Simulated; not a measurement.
input.yaml

```yaml
crystal:
  lattice:
    - [3.3772842427, 0.0, 0.0]
    - [-1.6886421214, 2.92481395, 0.0]
    - [0.0, 0.0, 5.6150199658]
  atoms:
    - { symbol: Sn, position: [0.3333333333, 0.6666666667, 0.25] }
    - { symbol: Sn, position: [0.6666666667, 0.3333333333, 0.75] }
hamiltonian:
  xc: pbe
  pseudopotentials:
    kind: paw
    paw:
      Sn: "pseudopotentials/Sn.paw"
basis:
  ecutwfc: 420
  fft_grid_basis: typed
kpoints:
  mp_grid: { grid: [12, 12, 7], shift: [0, 0, 0] }
magnetization:
  spin_polarized: false
scf:
  occupations: { method: fermi_dirac, width: 0.1 }
  lower_state_search: "off"
output:
  stress: true
```

Output

```
Engine: dft, x86_64-unknown-linux-gnu
Pseudopotentials: kind: paw
Pseudopotential: Sn, paw, valence charge 14, recommended cutoff 420 eV (normal) 
Functional definition: PBE
  parameter kappa = 0.804
  parameter beta = 0.06672455060314922
  exchange = pbe_x(kappa = kappa, mu = beta*pi^2/3)
  correlation = pbe_c(beta = beta)
Crystal: 2 atoms, lattice volume = 55.465 Å³
Basis set: ecut = 420 eV, 1099 PW (Γ)
Bands: 18, of which v1, the nominal top of the filled ones, is band 14 counted from 1 (13 counted from 0)
Symmetry: 24 space group operations
Space group: P63/mmc (ITA 194), of the structure as read, at distance tolerance 3.8e-5 Å
k-points: 76 of 1008
Non-local potential: Sn, projectors of the file, l = 0: 2, l = 1: 2, l = 2: 2, l = 3: 2
PAW form: soft (Blöchl's): semilocal exchange-correlation on the pseudo side does not see the compensation charge
PAW one-centre angular grid: Sn, 590 points (default); XC on 64 Gauss nodes
Initial density: superposition of atomic densities (neutral atoms: chi_scale 0, normalization atom), corrected by the library's trained network
Initial wavefunctions: pseudopotential atomic-orbital guess
Functional: x = pbe(κ = 0.804, μ = 0.2195149727645171), c = pbe(β = 0.06672455060314922)
SCF iter   1: F=—  HF=-12048.305235 eV  |F-HF|=—  |Δ(HF+E_count)|=         —  Δρ=9.13e-4  dr2=3.07e-4  ethr=1.77e-3  ⟨swp⟩=5.4  Hψ=6657  notcnv=0
SCF iter   2: F=—  HF=-12048.304179 eV  |F-HF|=—  |Δ(HF+E_count)|=   1.06e-3  Δρ=5.48e-4  dr2=1.29e-4  ethr=1.10e-6  ⟨swp⟩=2.1  Hψ=3025  notcnv=0
SCF iter   3: F=—  HF=-12048.304237 eV  |F-HF|=—  |Δ(HF+E_count)|=   5.85e-5  Δρ=3.06e-4  dr2=4.47e-5  ethr=4.62e-7  ⟨swp⟩=2.1  Hψ=2437  notcnv=0
SCF iter   4: F=—  HF=-12048.304266 eV  |F-HF|=—  |Δ(HF+E_count)|=   2.85e-5  Δρ=9.49e-5  dr2=3.82e-6  ethr=1.60e-7  ⟨swp⟩=3.0  Hψ=2491  notcnv=0
SCF iter   5: F=—  HF=-12048.304264 eV  |F-HF|=—  |Δ(HF+E_count)|=   1.93e-6  Δρ=1.80e-5  dr2=1.93e-7  ethr=1.36e-8  ⟨swp⟩=2.0  Hψ=2428  notcnv=0
SCF iter   6: F=-12048.304264 eV  HF=-12048.304264 eV  |F-HF|=1.72e-9  |Δ(HF+E_count)|=   1.78e-8  Δρ=3.18e-6  dr2=3.75e-9  ethr=3.57e-10  ⟨swp⟩=4.8  Hψ=5019  notcnv=0
SCF 1 converged in 6 iterations: F = -12048.304264 eV  dr2 = 3.75e-9
SCF converged after 6 iterations
Free energy (F): -12048.304264 eV
Harris-Foulkes:  -12048.304264 eV  (|F-HF|=1.72e-9)
Internal energy: -12048.255880 eV  (E = F + TS)
E sigma→0 (E₀):  -12048.280072 eV
Entropy (-TS):   -0.048384 eV (-24.192 meV/atom)
Fermi energy:    10.571709 eV
--- Per-component energies (eV) ---
  E_band       = -169.386138
  E_kinetic    = 371.397831
  E_local      = -1674.942947  (includes V_loc(G=0)·N_el)
  E_nonlocal   = -65.484828
  E_hartree    = 1048.589180
  E_xc         = -765.646052
  E_vxc        = -192.402552  (∫ρ·V_xc dr)
  E_paw        = -8269.282652  (= ΣΔE_a)
  E_vpaw       = -705.132547  (= ΣTr[D̂ρ^β])
  E_aug_tail   = -0.000001  (compensation charges beyond the density's cutoff)
  E_ewald      = -2692.886412
  E_smearing   = -0.048384  (= −TS)
  E_closure    = -0.000000  (closes the sum)
  Σ components = -12048.304264   (vs F -12048.304264, Δ=0.00e0)
--- Stress (GPa, compression-positive) ---
        0.458204       0.000000       0.000000
        0.000000       0.458204       0.000000
        0.000000       0.000000      -0.689654
  P = ⅓ Tr σ = 0.0756 GPa (0.756 kbar)
```

Launched by

```sh
dft run input.yaml --threads 1 --pin off --max-ram 3584MiB --backend cpu --events-out ev --progress --plain --runs-dir out
```

On 1 thread of Intel(R) Xeon(R) Platinum 8259CL CPU @ 2.50GHz (Skylake/Cascade Lake) (shared host) this took about 6.4 s of wall time and 5.7 s of CPU time.
